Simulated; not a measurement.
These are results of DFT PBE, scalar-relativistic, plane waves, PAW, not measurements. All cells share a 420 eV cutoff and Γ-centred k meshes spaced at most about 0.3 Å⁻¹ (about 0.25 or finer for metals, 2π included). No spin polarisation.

Each guess is relaxed in cell and atoms at zero pressure, on a coarse mesh first where it starts far from rest and then on a converged one. The steps can't lower the symmetry of the start, but it can rise. Energies are static (0 K, no zero-point motion).

Two unrelaxed guesses for Mg₂ZnTe₃:

A.

```cif
data_structure
_symmetry_space_group_name_H-M 'P-3m1'
_symmetry_Int_Tables_number 164
_cell_length_a 4.1567
_cell_length_b 4.1567
_cell_length_c 10.1819
_cell_angle_alpha 90.000
_cell_angle_beta 90.000
_cell_angle_gamma 120.000
_cell_volume 152.36
loop_
_atom_site_label
_atom_site_type_symbol
_atom_site_symmetry_multiplicity
_atom_site_Wyckoff_symbol
_atom_site_fract_x
_atom_site_fract_y
_atom_site_fract_z
_atom_site_occupancy
Mg1 Mg 2 d 0.33333 0.66667 0.66667 1
Zn1 Zn 1 a 0.00000 0.00000 0.00000 1
Te1 Te 2 d 0.66667 0.33333 0.83333 1
Te2 Te 1 b 0.00000 0.00000 0.50000 1
```

B.

```cif
data_structure
_symmetry_space_group_name_H-M 'P6_3/mmc'
_symmetry_Int_Tables_number 194
_cell_length_a 4.1607
_cell_length_b 4.1607
_cell_length_c 20.3246
_cell_angle_alpha 90.000
_cell_angle_beta 90.000
_cell_angle_gamma 120.000
_cell_volume 304.71
loop_
_atom_site_label
_atom_site_type_symbol
_atom_site_symmetry_multiplicity
_atom_site_Wyckoff_symbol
_atom_site_fract_x
_atom_site_fract_y
_atom_site_fract_z
_atom_site_occupancy
Mg1 Mg 4 e 0.00000 0.00000 0.83333 1
Zn1 Zn 2 a 0.00000 0.00000 0.50000 1
Te1 Te 2 d 0.33333 0.66667 0.75000 1
Te2 Te 4 f 0.33333 0.66667 0.08333 1
```

Problem. Do they relax into the same structure? If not, which is lower?

Solution. No. B ends lower, by 17 meV/atom. A: P-3m1 at 25.4 Å³/atom → P-3m1 at 25.9 Å³/atom; B: P6_3/mmc at 25.4 Å³/atom → P6_3/mmc at 25.9 Å³/atom. Counting Te atoms around Mg and Zn (those within 1.25 times the shortest such distance or 1.15 times the sum of covalent radii), the end of A and the end of B both have Mg 6, Zn 6. End of A. Conventional cell: a = 4.173 Å, c = 10.291 Å. Mg is surrounded by 6 Te at 2.97–2.99 Å; around Zn lie 6 Te at 2.91 Å; Te on a site of symmetry 3m has 3 Zn at 2.91 Å and 3 Mg at 2.99 Å; 1 more site not described. End of B. Conventional cell: a = 4.200 Å, c = 20.328 Å. Mg is surrounded by 6 Te at 2.98 Å, 1 Zn at 3.35 Å and 1 Mg at 3.46 Å; around Zn lie 6 Te at 2.91 Å and 2 Mg at 3.35 Å; around Te on a site of symmetry -6m2 lie 6 Mg at 2.98 Å; 1 more site not described.

Ends held by symmetry can be saddle points. Neither end is the lowest form computed: that has Mg and Zn ordered on wurtzite sites, space group P6_3mc (No. 186) and lies 136 meV/atom below the better end. The k mesh leaves some 4 meV/atom of noise in the energy of each metallic cell. These runs have no spin–orbit coupling, which can matter for Te. Some types were kept out of the candidates beforehand, so the set may lack a known form.
